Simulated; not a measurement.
# F started on an As site in zincblende BAs, 64 atoms, charge −1

The calculation used DFT, PBEsol, PAW, plane waves.

Command:

```sh
dft run in.yaml --threads 8 --pin off --max-ram 118750MiB --runs-dir r --events-out ev --progress --plain --backend cuda --devices 0,
```

The input less its lattice and atoms (starting moments on atoms near the defect: 1 μB in all):

```yaml
crystal:
  symmetry: { detect: false }
kpoints:
  mp_grid: { grid: [1, 1, 1], shift: [0.25, 0.25, 0.25] }
hamiltonian:
  xc: pbesol
total_charge: -1
magnetization:
  spin_polarized: true
scf:
  occupations: { method: fermi_dirac, width: 0.01 }
relax:
  f_tol: 0.03
  max_steps: 80
  escape_saddle: false
  adjacent_minimum: "off"
output:
  forces: true
  eigenvalues: true
  populations: true
  charged_corrections: { epsilon: 9.8 }
```

Start:

```
B As F
1.0
     9.53576    0.00000    0.00000
     0.00000    9.53576    0.00000
     0.00000    0.00000    9.53576
B As F
32 31 1
Direct
  0.00040 0.99988 0.99434
  0.99974 0.00285 0.49753
  0.99747 0.49912 0.00050
  0.00159 0.50015 0.49991
  0.50007 0.00076 0.99954
  0.49980 0.00188 0.50270
  0.50222 0.49423 0.99950
  0.49694 0.49914 0.49849
  0.24956 0.25019 0.99469
  0.25075 0.24806 0.50078
  0.24818 0.75083 0.00241
  0.24983 0.74911 0.49976
  0.74657 0.24240 0.00045
  0.75005 0.25030 0.50094
  0.75067 0.75377 0.99907
  0.75325 0.74905 0.49825
  0.24613 0.99817 0.24971
  0.24946 0.99896 0.74849
  0.24976 0.49954 0.24895
  0.24651 0.49946 0.75021
  0.74994 0.00247 0.25091
  0.75037 0.00049 0.74883
  0.74833 0.49933 0.25234
  0.75308 0.49881 0.74712
  0.99838 0.25023 0.25503
  0.00372 0.25005 0.74441
  0.99948 0.75067 0.25139
  0.00141 0.74894 0.74782
  0.49903 0.25024 0.24916
  0.50110 0.25166 0.74449
  0.49759 0.74851 0.25043
  0.49854 0.75241 0.75334
  0.12161 0.12388 0.12311
  0.12346 0.12506 0.62409
  0.12665 0.62785 0.12507
  0.12420 0.62596 0.62262
  0.62512 0.12610 0.12375
  0.62656 0.12461 0.62277
  0.62446 0.62495 0.12821
  0.37267 0.37517 0.12319
  0.37335 0.37588 0.62651
  0.37404 0.87546 0.12368
  0.37208 0.87506 0.62740
  0.87295 0.37515 0.12712
  0.87526 0.37439 0.62714
  0.87529 0.87524 0.12119
  0.87057 0.87541 0.62356
  0.37468 0.12369 0.37488
  0.37235 0.12491 0.87677
  0.37385 0.62063 0.37580
  0.37768 0.62329 0.87456
  0.87295 0.12533 0.37502
  0.87363 0.12293 0.87582
  0.87699 0.62425 0.37251
  0.87921 0.62784 0.87418
  0.12290 0.37781 0.37714
  0.12689 0.37552 0.87315
  0.12628 0.87559 0.37444
  0.12212 0.87342 0.87426
  0.62524 0.37786 0.37898
  0.62600 0.37668 0.87589
  0.62627 0.87611 0.37273
  0.62619 0.87140 0.87807
  0.62781 0.62493 0.62635
```

Steps:

| step | energy less the first (eV) | largest force component (eV/Å) |
| --- | --- | --- |
| start | 0.000 | 1.135 |
| 1 | -0.861 | 0.848 |
| 2 | -1.222 | 0.554 |
| 3 | -1.398 | 0.820 |
| 4 | -1.674 | 1.424 |
| 5 | -1.996 | 0.852 |
| 6 | -2.105 | 0.566 |
| 7 | -2.128 | 0.323 |
| 8 | -2.134 | 0.070 |
| 9 | -2.136 | 0.008 |

A structure on the way, about -1.22 eV from the start:

```
B As F
1.0
     9.53576    0.00000    0.00000
     0.00000    9.53576    0.00000
     0.00000    0.00000    9.53576
B As F
32 31 1
Direct
  0.99877 0.99918 0.99979
  0.99862 0.99957 0.50038
  0.99845 0.50023 0.99824
  0.99996 0.49918 0.49832
  0.49953 0.99879 0.99949
  0.49915 0.00000 0.49905
  0.49891 0.49938 0.99791
  0.49329 0.49368 0.49285
  0.25029 0.24960 0.99915
  0.24961 0.25017 0.50006
  0.24949 0.74830 0.99924
  0.24901 0.74910 0.49929
  0.74788 0.24960 0.99824
  0.74839 0.24954 0.49842
  0.74893 0.75076 0.99873
  0.75393 0.75392 0.49700
  0.24968 0.99888 0.25048
  0.24994 0.99834 0.74813
  0.25068 0.50089 0.24975
  0.24937 0.49798 0.74848
  0.74786 0.99863 0.25095
  0.74942 0.99972 0.74936
  0.74880 0.49955 0.24914
  0.75312 0.49634 0.75255
  0.99876 0.25031 0.24898
  0.99790 0.25067 0.74836
  0.99781 0.74815 0.25050
  0.99959 0.74924 0.75064
  0.50038 0.25038 0.24960
  0.49819 0.24986 0.74861
  0.49920 0.74875 0.24911
  0.49455 0.75433 0.75411
  0.12497 0.12472 0.12490
  0.12429 0.12548 0.62475
  0.12434 0.62439 0.12490
  0.12453 0.62442 0.62497
  0.62437 0.12491 0.12470
  0.62434 0.12524 0.62468
  0.62441 0.62483 0.12385
  0.37552 0.37538 0.12529
  0.37623 0.37624 0.62237
  0.37462 0.87377 0.12470
  0.37650 0.87275 0.62335
  0.87382 0.37539 0.12362
  0.87204 0.37687 0.62275
  0.87332 0.87401 0.12577
  0.87429 0.87409 0.62560
  0.37494 0.12617 0.37485
  0.37491 0.12417 0.87389
  0.37629 0.62405 0.37637
  0.37575 0.62385 0.87133
  0.87404 0.12462 0.37468
  0.87415 0.12523 0.87422
  0.87183 0.62387 0.37710
  0.87310 0.62499 0.87370
  0.12582 0.37495 0.37405
  0.12435 0.37467 0.87422
  0.12357 0.87439 0.37526
  0.12528 0.87448 0.87465
  0.62327 0.37676 0.37573
  0.62322 0.37662 0.87137
  0.62335 0.87191 0.37735
  0.62400 0.87441 0.87347
  0.65423 0.64331 0.64807
```

End:

```
B As F
1.0
     9.53576    0.00000    0.00000
     0.00000    9.53576    0.00000
     0.00000    0.00000    9.53576
B As F
32 31 1
Cartesian
  9.5292 9.5316 9.5290
  9.5236 0.0050 4.7739
  0.0049 4.7711 0.0041
  9.5175 4.7671 4.7649
  4.7736 0.0081 9.5263
  4.7516 0.0082 4.7523
  4.7648 4.7674 9.5174
  4.6227 4.6449 4.6152
  2.3837 2.3882 9.5274
  2.3672 2.3888 4.7666
  2.3825 7.1470 9.5147
  2.3749 7.1519 4.7566
  7.1470 2.3805 9.5337
  7.1409 2.3897 4.7603
  7.1464 7.1514 9.5238
  7.2168 7.2733 4.6574
  2.3766 0.0012 2.3768
  2.3684 0.0137 7.1282
  2.3687 4.7849 2.3683
  2.3800 4.7698 7.1347
  7.1276 0.0114 2.3698
  7.1450 0.0045 7.1450
  7.1360 4.7682 2.3768
  7.1723 4.7480 7.1751
  9.5275 2.3876 2.3834
  9.5325 2.3830 7.1477
  9.5144 7.1473 2.3832
  9.5235 7.1502 7.1459
  4.7655 2.3893 2.3679
  4.7605 2.3896 7.1409
  4.7547 7.1526 2.3721
  4.6566 7.2868 7.2279
  1.1871 1.1969 1.1868
  1.1808 1.2031 5.9526
  1.1863 5.9695 1.1871
  1.1838 5.9641 5.9527
  5.9510 1.2022 1.1836
  5.9525 1.1956 5.9523
  5.9531 5.9644 1.1824
  3.5714 3.5914 1.1884
  3.5744 3.5867 5.9400
  3.5748 8.3467 1.1771
  3.5714 8.3493 5.9428
  8.3396 3.5827 1.1916
  8.3473 3.5642 5.9609
  8.3260 8.3463 1.1920
  8.3236 8.3414 5.9546
  3.5678 1.2094 3.5685
  3.5735 1.1930 8.3298
  3.5709 5.9622 3.5692
  3.5978 5.9601 8.3003
  8.3295 1.1921 3.5735
  8.3400 1.1934 8.3401
  8.2992 5.9573 3.5961
  8.3624 5.9555 8.3627
  1.1884 3.5909 3.5711
  1.1935 3.5841 8.3388
  1.1781 8.3459 3.5759
  1.1917 8.3460 8.3256
  5.9422 3.5850 3.5707
  5.9604 3.5622 8.3494
  5.9398 8.3464 3.5715
  5.9551 8.3469 8.3288
  6.3829 5.5822 6.3906
```

Self-consistency was reached.

Time: 19 s of wall time on one NVIDIA GB300 with 8 processor threads, on a host shared with other runs; peak host memory 2 GiB.

How much energy did the relaxation gain, and which atom moved most?

2.14 eV in 9 steps, from a start with small random displacements; atom 64 (F) moved 0.69 Å, the median atom 0.03 Å (drift of the whole cell removed).

The moment started at 1 μB and ended at 1.0 μB; no other spin state is shown. The program warned that the state may not be the lowest. The one k point has no symmetry partners, which can distort the end along one axis.
